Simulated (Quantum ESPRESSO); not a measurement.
# H on fcc sites of Pt(111): a series in the coverage, part 3 of 9

Aim: how the results for H on fcc sites of Pt(111) change with the coverage.

Quantum ESPRESSO 7.5; plane-wave DFT, PBE, GBRV ultrasoft pseudopotentials.

So far. Step 2 (Relaxing cell and ions of the reference):  The last row is no step: it is a fresh SCF in the final cell with a new plane-wave basis, -1 meV from the row before. Step 4 (Relaxing the ions of the reference): The relaxation lowers the energy by 1 meV an atom.

## Step 5: Relaxation with pw.x, 0 ML

What the set-up leaves free in this member is relaxed.

System of this step: Pt(111), 3 layers, 1 sites a cell. The cell holds 3 atoms: 3 Pt. Cell: a = 2.804 Å, b = 2.804 Å, c = 18.742 Å, α = 90.0°, β = 90.0°, γ = 60.0°. It derives from Pt. Vacuum lies along c.

m0.relax.in

```
&control
  prefix = 'm0.relax'
  outdir = './out'
  pseudo_dir = './pseudo'
  nstep = 70
  forc_conv_thr = 0.0015
  calculation = 'relax'
/
&system
  ibrav = 0
  nat = 3
  ntyp = 1
  ecutwfc = 40
  ecutrho = 200
  occupations = 'smearing'
  smearing = 'mv'
  degauss = 0.02
/
&electrons
  conv_thr = 1e-07
  mixing_beta = 0.3
  electron_maxstep = 120
  mixing_mode = 'local-TF'
/
&ions
/
ATOMIC_SPECIES
  Pt  195.0840  pt_pbe_v1.4.uspp.F.UPF
CELL_PARAMETERS angstrom
  2.80418559509881 0.00000000000000 0.00000000000000
  1.40209279754940 2.42849596228195 0.00000000000000
  0.00000000000000 0.00000000000000 18.74249197279848
ATOMIC_POSITIONS crystal
  Pt  0.333333333300 0.333333333300 0.377838659128
  Pt  0.666666666700 0.666666666700 0.500000000000 0 0 0
  Pt  0.000000000000 0.000000000000 0.622161340872
K_POINTS automatic
  9 9 1 0 0 0
```

Run with:

```console
OMP_NUM_THREADS=1 mpirun -n 16 pw.x -nk 4 -in m0.relax.in > m0.relax.out
```

What it wrote:

```text
[banner, memory and clock lines left out]
Program PWSCF v.7.5 starts

          URL

     Message from routine setup:
     using ibrav=0 with symmetry is DISCOURAGED, use correct ibrav instead

     bravais-lattice index     =            0
     lattice parameter (alat)  =       5.2991  a.u.
     unit-cell volume          =     861.3270 (a.u.)^3
     number of atoms/cell      =            3
     number of atomic types    =            1
     number of electrons       =        48.00
     number of Kohn-Sham states=           29
     kinetic-energy cutoff     =      40.0000  Ry
     charge density cutoff     =     200.0000  Ry
     scf convergence threshold =      1.0E-07
     mixing beta               =       0.3000
     number of iterations used =            8  local-TF  mixing
     energy convergence thresh.=      1.0E-04
     force convergence thresh. =      1.5E-03
     Exchange-correlation=  SLA  PW   PBX  PBC
                           (   1   4   3   4   0   0   0)
     nstep                     =           70

     celldm(1)=   5.299143  celldm(2)=   0.000000  celldm(3)=   0.000000
     celldm(4)=   0.000000  celldm(5)=   0.000000  celldm(6)=   0.000000

     crystal axes: (cart. coord. in units of alat)
               a(1) = (   1.000000   0.000000   0.000000 )
               a(2) = (   0.500000   0.866025   0.000000 )
               a(3) = (   0.000000   0.000000   6.683756 )

     reciprocal axes: (cart. coord. in units 2 pi/alat)
               b(1) = (  1.000000 -0.577350  0.000000 )
               b(2) = (  0.000000  1.154701  0.000000 )
               b(3) = (  0.000000  0.000000  0.149616 )

     PseudoPot. # 1 for Pt read from file:
     ./pseudo/pt_pbe_v1.4.uspp.F.UPF
     Pseudo is Ultrasoft + core correction, Zval = 16.0
     Generated by new atomic code, or converted to UPF format
     Using radial grid of  985 points,  6 beta functions with:
                l(1) =   0
                l(2) =   0
                l(3) =   1
                l(4) =   1
                l(5) =   2
                l(6) =   2
     Q(r) pseudized with  8 coefficients,  rinner =    1.300   1.300   1.300
                                                       1.300   1.300

     atomic species   valence    mass     pseudopotential
     Pt               16.00   195.08400     Pt( 1.00)

     12 Sym. Ops., with inversion, found ( 6 have fractional translation)

   Cartesian axes

     site n.     atom                  positions (alat units)
         1        Pt     tau(   1) = (   0.5000000   0.2886751   2.5253814  )
         2        Pt     tau(   2) = (   1.0000000   0.5773503   3.3418779  )
         3        Pt     tau(   3) = (   0.0000000   0.0000000   4.1583745  )

     number of k points=    12  Marzari-Vanderbilt smearing, width (Ry)=  0.0200
                       cart. coord. in units 2pi/alat
        k(    1) = (   0.0000000   0.0000000   0.0000000), wk =   0.0246914
        k(    2) = (   0.0000000   0.1283001   0.0000000), wk =   0.1481481
        k(    3) = (   0.0000000   0.2566001   0.0000000), wk =   0.1481481
        k(    4) = (   0.0000000   0.3849002   0.0000000), wk =   0.1481481
        k(    5) = (   0.0000000   0.5132002   0.0000000), wk =   0.1481481
        k(    6) = (   0.1111111   0.1924501   0.0000000), wk =   0.1481481
        k(    7) = (   0.1111111   0.3207501   0.0000000), wk =   0.2962963
        k(    8) = (   0.1111111   0.4490502   0.0000000), wk =   0.2962963
        k(    9) = (   0.1111111  -0.5773503   0.0000000), wk =   0.1481481
        k(   10) = (   0.2222222   0.3849002   0.0000000), wk =   0.1481481
        k(   11) = (   0.2222222  -0.6415003   0.0000000), wk =   0.2962963
        k(   12) = (   0.3333333  -0.5773503   0.0000000), wk =   0.0493827

     Dense  grid:    41073 G-vectors     FFT dimensions: (  24,  24, 160)

     Smooth grid:    29555 G-vectors     FFT dimensions: (  24,  24, 144)

     Initial potential from superposition of free atoms

     starting charge      46.5000, renormalised to      48.0000

     negative rho (up, down):  5.597E-01 0.000E+00
     Starting wfcs are   36 randomized atomic wfcs

     per-process dynamical memory:    14.5 Mb

     Self-consistent Calculation

     iteration #  1     ecut=    40.00 Ry     beta= 0.30
     Davidson diagonalization with overlap
     ethr =  1.00E-02,  avg # of iterations =  5.5

     negative rho (up, down):  5.373E-01 0.000E+00

     total energy              =    -632.34619860 Ry
     estimated scf accuracy    <       5.87123701 Ry

     iteration #  2     ecut=    40.00 Ry     beta= 0.30
     Davidson diagonalization with overlap
     ethr =  1.00E-02,  avg # of iterations =  1.0

     negative rho (up, down):  5.201E-01 0.000E+00

     total energy              =    -631.82767706 Ry
     estimated scf accuracy    <       1.99848961 Ry

     iteration #  3     ecut=    40.00 Ry     beta= 0.30
     Davidson diagonalization with overlap
     ethr =  4.16E-03,  avg # of iterations =  2.1

     negative rho (up, down):  5.246E-01 0.000E+00

     total energy              =    -631.97843882 Ry
     estimated scf accuracy    <       0.10797837 Ry

     iteration #  4     ecut=    40.00 Ry     beta= 0.30
     Davidson diagonalization with overlap
     ethr =  2.25E-04,  avg # of iterations =  3.9

     negative rho (up, down):  5.327E-01 0.000E+00

     total energy              =    -631.99166368 Ry
     estimated scf accuracy    <       0.01132092 Ry

     iteration #  5     ecut=    40.00 Ry     beta= 0.30
     Davidson diagonalization with overlap
     ethr =  2.36E-05,  avg # of iterations =  4.2

     negative rho (up, down):  5.460E-01 0.000E+00

     total energy              =    -631.99091736 Ry
     estimated scf accuracy    <       0.00411596 Ry

     iteration #  6     ecut=    40.00 Ry     beta= 0.30
     Davidson diagonalization with overlap
     ethr =  8.57E-06,  avg # of iterations =  4.8

     negative rho (up, down):  5.441E-01 0.000E+00

     total energy              =    -631.99084893 Ry
     estimated scf accuracy    <       0.00235505 Ry

     iteration #  7     ecut=    40.00 Ry     beta= 0.30
     Davidson diagonalization with overlap
     ethr =  4.91E-06,  avg # of iterations =  2.2

     negative rho (up, down):  5.385E-01 0.000E+00

     total energy              =    -631.99032809 Ry
     estimated scf accuracy    <       0.00198268 Ry

     iteration #  8     ecut=    40.00 Ry     beta= 0.30
     Davidson diagonalization with overlap
     ethr =  4.13E-06,  avg # of iterations =  3.9

     negative rho (up, down):  5.393E-01 0.000E+00

[...]
total energy              =    -631.98885891 Ry
     estimated scf accuracy    <       0.00001970 Ry

     iteration #  3     ecut=    40.00 Ry     beta= 0.30
     Davidson diagonalization with overlap
     ethr =  4.11E-08,  avg # of iterations =  1.0

     negative rho (up, down):  5.155E-01 0.000E+00

     total energy              =    -631.98885880 Ry
     estimated scf accuracy    <       0.00000277 Ry

     iteration #  4     ecut=    40.00 Ry     beta= 0.30
     Davidson diagonalization with overlap
     ethr =  5.77E-09,  avg # of iterations =  2.0

     negative rho (up, down):  5.155E-01 0.000E+00

     total energy              =    -631.98885905 Ry
     estimated scf accuracy    <       0.00000032 Ry

     iteration #  5     ecut=    40.00 Ry     beta= 0.30
     Davidson diagonalization with overlap
     ethr =  6.62E-10,  avg # of iterations =  1.2

     negative rho (up, down):  5.155E-01 0.000E+00

     total energy              =    -631.98885903 Ry
     estimated scf accuracy    <       0.00000016 Ry

     iteration #  6     ecut=    40.00 Ry     beta= 0.30
     Davidson diagonalization with overlap
     ethr =  3.36E-10,  avg # of iterations =  1.7

     negative rho (up, down):  5.155E-01 0.000E+00

     total energy              =    -631.98885902 Ry
     estimated scf accuracy    <       0.00000005 Ry

     iteration #  7     ecut=    40.00 Ry     beta= 0.30
     Davidson diagonalization with overlap
     ethr =  9.62E-11,  avg # of iterations =  1.8

     negative rho (up, down):  5.155E-01 0.000E+00

     total energy              =    -631.98885903 Ry
     estimated scf accuracy    <       0.00000002 Ry

     iteration #  8     ecut=    40.00 Ry     beta= 0.30
     Davidson diagonalization with overlap
     ethr =  3.55E-11,  avg # of iterations =  2.0

     negative rho (up, down):  5.154E-01 0.000E+00

     total energy              =    -631.98885904 Ry
     estimated scf accuracy    <          2.9E-09 Ry

     iteration #  9     ecut=    40.00 Ry     beta= 0.30
     Davidson diagonalization with overlap
     ethr =  6.07E-12,  avg # of iterations =  2.1

     negative rho (up, down):  5.154E-01 0.000E+00

     End of self-consistent calculation

          k = 0.0000 0.0000 0.0000 (  3731 PWs)   bands (ev):

   -48.5000 -48.3002 -48.3002 -47.8889 -47.8889 -47.8877 -47.8877 -47.7996
   -47.7681  -4.6885  -2.9143  -2.4514   0.7348   0.8271   0.8271   1.1743
     1.1947   1.1947   1.4280   1.4280   2.8497   2.8497   3.5264   3.5264
     3.5289   4.1887   4.1887   5.1043   9.2379

          k = 0.0000 0.1283 0.0000 (  3695 PWs)   bands (ev):

   -48.4936 -48.3390 -48.3097 -47.9255 -47.9247 -47.8981 -47.8967 -47.7934
   -47.7665  -4.2727  -2.4996  -2.0604   0.4715   0.6763   0.7946   1.1213
     1.2909   1.3791   1.4129   1.7354   2.4807   2.7375   2.8502   3.3539
     3.5176   4.2001   4.6029   6.4929   9.5351

          k = 0.0000 0.2566 0.0000 (  3707 PWs)   bands (ev):

   -48.4783 -48.4355 -48.3335 -48.0196 -48.0142 -47.9214 -47.9196 -47.7792
   -47.7625  -3.2111  -1.6397  -1.2435  -0.1207   0.1866   0.8460   1.0289
     1.4570   1.6395   1.8572   1.9747   2.4015   2.5834   2.8645   3.4593
     3.4912   4.2224   5.6548   8.3965  10.4086

          k = 0.0000 0.3849 0.0000 (  3665 PWs)   bands (ev):

   -48.5431 -48.4637 -48.3605 -48.1253 -48.1112 -47.9478 -47.9455 -47.7656
   -47.7566  -2.2602  -1.5384  -1.1574  -0.7275   0.3705   0.7916   1.3546
     1.5065   2.0559   2.4333   2.7786   3.1964   3.4625   3.7198   3.8247
     4.0274   4.2683   6.7404  10.2299  11.8300

          k = 0.0000 0.5132 0.0000 (  3684 PWs)   bands (ev):

   -48.6124 -48.4575 -48.3781 -48.1936 -48.1704 -47.9651 -47.9624 -47.7601
   -47.7499  -2.0735  -1.7637  -1.3232  -1.1194   0.2587   0.6404   1.3422
     1.8192   2.8634   2.8800   3.9722   4.0069   4.2806   4.6528   4.6879
     4.8070   5.7981   7.8778  10.0379  10.7760

          k = 0.1111 0.1925 0.0000 (  3695 PWs)   bands (ev):

   -48.4827 -48.4031 -48.3298 -47.9881 -47.9841 -47.9172 -47.9164 -47.7832
   -47.7637  -3.5144  -1.7953  -1.3918   0.0228   0.3592   0.5477   1.1282
     1.1323   1.6332   1.7257   2.2347   2.3396   2.4218   2.9103   3.0753
     3.7935   4.0278   5.4137   7.9070  10.1202

          k = 0.1111 0.3208 0.0000 (  3680 PWs)   bands (ev):

   -48.4971 -48.4675 -48.3634 -48.0803 -48.0699 -47.9496 -47.9484 -47.7690
   -47.7592  -2.3737  -1.2196  -0.8386  -0.1957  -0.0439   0.7081   0.9652
     1.0283   1.5220   1.8709   2.3619   2.7746   3.1669   3.6482   3.8235
     3.9805   4.1682   6.4410   9.7202  11.2676

          k = 0.1111 0.4491 0.0000 (  3672 PWs)   bands (ev):

   -48.5782 -48.4570 -48.3930 -48.1598 -48.1417 -47.9781 -47.9768 -47.7597
   -47.7528  -1.7895  -1.4256  -1.0977  -0.6541   0.2540   0.8028   0.9812
     1.5689   2.2309   2.5259   2.7186   3.2457   3.6596   4.0938   4.3536
     5.2445   5.7881   7.9528  11.0262  11.7364

          k = 0.1111-0.5774 0.0000 (  3680 PWs)   bands (ev):

   -48.6099 -48.4541 -48.4046 -48.1910 -48.1688 -47.9892 -47.9881 -47.7576
   -47.7488  -1.7671  -1.5628  -1.1955  -0.8320   0.2191   0.7198   1.0132
     1.8191   2.4836   2.8758   3.4056   3.8305   4.0564   4.0706   4.4460
     6.8372   7.6931   8.0019  10.0424  10.4083

          k = 0.2222 0.3849 0.0000 (  3679 PWs)   bands (ev):

   -48.5489 -48.4561 -48.4151 -48.1315 -48.1161 -47.9992 -47.9969 -47.7577
   -47.7555  -1.4050  -1.0626  -0.5641  -0.2375   0.3220   0.3534   0.9417
     1.1298   1.4901   1.5798   2.6514   2.6567   3.3505   4.0708   4.3837
     5.4239   5.9749   7.9984  11.4924  12.5260

          k = 0.2222-0.6415 0.0000 (  3655 PWs)   bands (ev):

   -48.5737 -48.4574 -48.4491 -48.1553 -48.1390 -48.0400 -48.0363 -47.7536
   -47.7500  -1.0925  -1.0574  -0.6905  -0.1435   0.1769   0.4851   1.1125
     1.4215   1.8961   2.0107   2.4728   3.0328   3.5943   4.0012   4.3515
     7.3486   8.4715   9.8208  10.3078  11.1251

          k = 0.3333-0.5774 0.0000 (  3648 PWs)   bands (ev):

   -48.5274 -48.5274 -48.4451 -48.1108 -48.1078 -48.1078 -48.0905 -47.7500
   -47.7500  -0.7103  -0.6136  -0.6136  -0.0396  -0.0396   0.9254   1.4092
     1.4092   1.4617   1.5011   2.6338   2.6338   3.8271   3.8271   3.9773
     9.1468   9.3266   9.3266  11.4479  11.4487

     the Fermi energy is     4.2037 ev

!    total energy              =    -631.98885903 Ry
     estimated scf accuracy    <          4.4E-10 Ry
     smearing contrib. (-TS)   =      -0.00059299 Ry
     internal energy E=F+TS    =    -631.98826604 Ry

     The total energy is F=E-TS. E is the sum of the following terms:
     one-electron contribution =   -3005.04067254 Ry
     hartree contribution      =    1514.68061413 Ry
     xc contribution           =    -170.46851355 Ry
     ewald contribution        =    1028.84030592 Ry

     convergence has been achieved in   9 iterations

     negative rho (up, down):  5.154E-01 0.000E+00

     Forces acting on atoms (cartesian axes, Ry/au):

     atom    1 type  1   force =     0.00000000   -0.00000000   -0.00120730
     atom    2 type  1   force =     0.00000000    0.00000000    0.00000000
     atom    3 type  1   force =     0.00000000    0.00000000    0.00120730

     Total force =     0.001707     Total SCF correction =     0.000032
     Energy error            =      1.2E-05 Ry
     Gradient error          =      1.2E-03 Ry/Bohr

     bfgs converged in   4 scf cycles and   3 bfgs steps
     (criteria: energy <  1.0E-04 Ry, force <  1.5E-03 Ry/Bohr)

     End of BFGS Geometry Optimization

     Final energy             =    -631.9888590339 Ry

     File ./out/m0.relax.bfgs deleted, as requested
Begin final coordinates

ATOMIC_POSITIONS (crystal)
Pt               0.3333333333        0.3333333333        0.3775828415
Pt               0.6666666667        0.6666666667        0.5000000000    0   0   0
Pt              -0.0000000000        0.0000000000        0.6224171585
End final coordinates

     XML data file, charge density, pseudopotentials, collected wavefunctions

                                        0.00s GPU  (     403 calls)
```

It took 7.8 s on 16 MPI ranks of Arm Neoverse V2, shared host; peak memory 0.88 GiB.

Hardly anything moved in the relaxation; the energy changed by under 0.2 meV an atom.

 On the free atoms the largest force ends at 0.031 eV/Å.

Read from the output:

- free energy: -8598.6465 eV
- Fermi energy: 4.204 eV

[end of part 3 of 9]

[Logs are printed without paths, hosts, clocks, repeated set-up lines and the standing remarks that a program may print on its own settings, such as how far it seeks lower states.]

[Hosts, paths, dates, database ids (printed as entryN), source tags and the programs' standing remarks are cut or masked in the printed files.]

[Maps of the electrostatic potential energy from the unnamed code leave out the sawtooth potential of an applied field or a dipole correction, so their vacuum need not be flat; planar profiles and work functions include it.]
